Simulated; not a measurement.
All numbers below come from an electronic-structure code, DFT PBE, scalar-relativistic, plane waves, PAW. Settings: cutoff 420 eV, Γ-centred meshes spaced at most about 0.3 Å⁻¹, and about 0.25 Å⁻¹ or finer for metals (2π included), Gaussian smearing. Spin is collinear in cells that carry moments; the others ran without spin or lost their moments.

Each guess is relaxed in cell and atoms at zero pressure, on a coarse mesh first where it starts far from rest and then on a converged one. The steps can't lower the symmetry of the start, but it can rise. Energies are static (0 K, no zero-point motion).

Two unrelaxed guesses for VSbS4:

A. (collinear spin from parallel moments)

Space group I4/mmm (No. 139). a = 7.179 Å, b = 7.179 Å, c = 6.243 Å, α = 90.00°, β = 90.00°, γ = 90.00°
| atom | site | symmetry | x | y | z |
| --- | --- | --- | --- | --- | --- |
| V | 2a | 4/mmm | 0.0000 | 0.0000 | 0.0000 |
| Sb | 2b | 4/mmm | 0.0000 | 0.0000 | 0.5000 |
| S | 8h | m.2m | 0.1747 | 0.1747 | 0.5000 |

B. (collinear spin from parallel moments)

Space group F-43m (No. 216). a = 8.104 Å, b = 8.104 Å, c = 8.104 Å, α = 90.00°, β = 90.00°, γ = 90.00°
```csv
atom,site,symmetry,x,y,z
V,4a,-43m,0.0000,0.0000,0.0000
Sb,4c,-43m,0.2500,0.2500,0.2500
S,16e,.3m,0.8743,0.3743,0.1257
```

Task: Do they relax into the same structure? If not, which is lower?

Result: No. A ends lower, by 0.86 eV/atom. A: I4/mmm at 26.8 Å³/atom → I4/mmm at 22.7 Å³/atom; B: F-43m at 22.2 Å³/atom → F-43m at 18.1 Å³/atom. Counting S or Sb atoms around V (for each partner element, those within 1.25 times its shortest distance or 1.15 times the sum of covalent radii, where it is the nearest in units of that sum or under 1.3), the end of A has V 6 and the end of B has V 16. End of A. Conventional cell: a = 7.031 Å, c = 5.499 Å. V has 4 S at 2.26 Å and 2 Sb at 2.75 Å; Sb has 4 S at 2.71 Å, 2 V at 2.75 Å and 8 S at 3.56 Å; S has 1 V at 2.26 Å, 1 Sb at 2.71 Å, 2 S at 2.78 Å, 2 S at 3.20 Å and 2 Sb at 3.56 Å. End of B. Conventional cell: a = 7.579 Å. V has 12 S at 3.14 Å and 4 Sb at 3.28 Å; around Sb lie 12 S at 3.15 Å and 4 V at 3.28 Å; S has 6 S at 2.63–2.73 Å, 3 V at 3.14 Å and 3 Sb at 3.15 Å.

Ends held by symmetry can be saddle points. Neither end is the lowest form computed: that has space group P4/mmm (No. 123) and lies 13 meV/atom below the better end. Even the lowest of the cells shown lies +0.07 eV/atom against the elements. Spin–orbit coupling, which can matter for Sb, is left out. No Hubbard U is applied to the 3d shell of V. The magnetic state reached may not be the lowest. Some types were kept out of the candidates beforehand, so the set may lack a known form.
